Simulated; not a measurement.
Trial structure of Rb3AlAu, not yet relaxed:

```
CELL_PARAMETERS angstrom
5.10766 0.00000 0.00000
0.00000 5.10766 0.00000
0.00000 0.00000 5.10766
ATOMIC_POSITIONS crystal
Rb 0.50000 0.50000 0.00000
Rb 0.00000 0.50000 0.50000
Rb 0.50000 0.00000 0.50000
Al 0.50000 0.50000 0.50000
Au 0.00000 0.00000 0.00000
```

Theory: DFT PBE, scalar-relativistic, plane waves, PAW. Cutoff 420 eV; k points 4×4×4 on the computed 5-atom cell (Γ-centred); Gaussian smearing, width 0.10 eV; no spin polarisation.

The zero of energy is the elements' standard structures at the same level; no fitted shifts are applied.

**Question.** How far from equilibrium is it?

**Answer.** The pressure is 22.3 GPa (it wants to expand), the largest force is 0.00 eV/Å (symmetry fixes the atoms), and the energy is +1.75 eV/atom against the elements. The shortest distance is 2.55 Å.

**Question.** Is it a good guess?

**Answer.** A poor one: relaxing gains about 1.3 eV/atom (the start's value is from the coarse mesh, so the gain is rough) in 13 ionic steps and ends at +0.41 eV/atom on the finer mesh. The symmetry stays Pm-3m (No. 221). The end has the antiperovskite type. The volume per atom grows by 136.6 %, from 26.6 to 63.1 Å³. The shortest distance goes from 2.55 Å (Rb–Al) to 3.40 Å (Rb–Al). Conventional cell: a = 6.806 Å. Rb is surrounded by 2 Al at 3.40 Å, 4 Au at 4.81 Å and 8 Rb at 4.81 Å; Al is surrounded by 6 Rb at 3.40 Å; around Au lie 12 Rb at 4.81 Å.

The last run used a 6×6×6 mesh for its 5-atom cell and Gaussian smearing of 0.10 eV. Spin–orbit coupling, which can matter for Au, is left out. The relaxation can't lower the symmetry of the start, and the grade says only how near the guess is to its own end. Symmetry constrained the relaxation, so the result can be a saddle point. Another cell of Rb3AlAu relaxed alike, in Pm-3m, lies 160 meV/atom lower, so this cell isn't the stable form at this level.

Wall time of the runs with 5 atoms in the input, where recorded: PBE single point, 3 s; PBE cell relaxation (3 runs), 43 to 56 s each. They ran on one thread of Arm Neoverse V1. Launch command: `dft run input.yaml --threads 1 --pin off --max-ram 2048MiB --backend cpu --events-out ev --progress --plain --runs-dir out`. Each time covers all that its run computed. The hosts were shared with other jobs. The program was a development build.
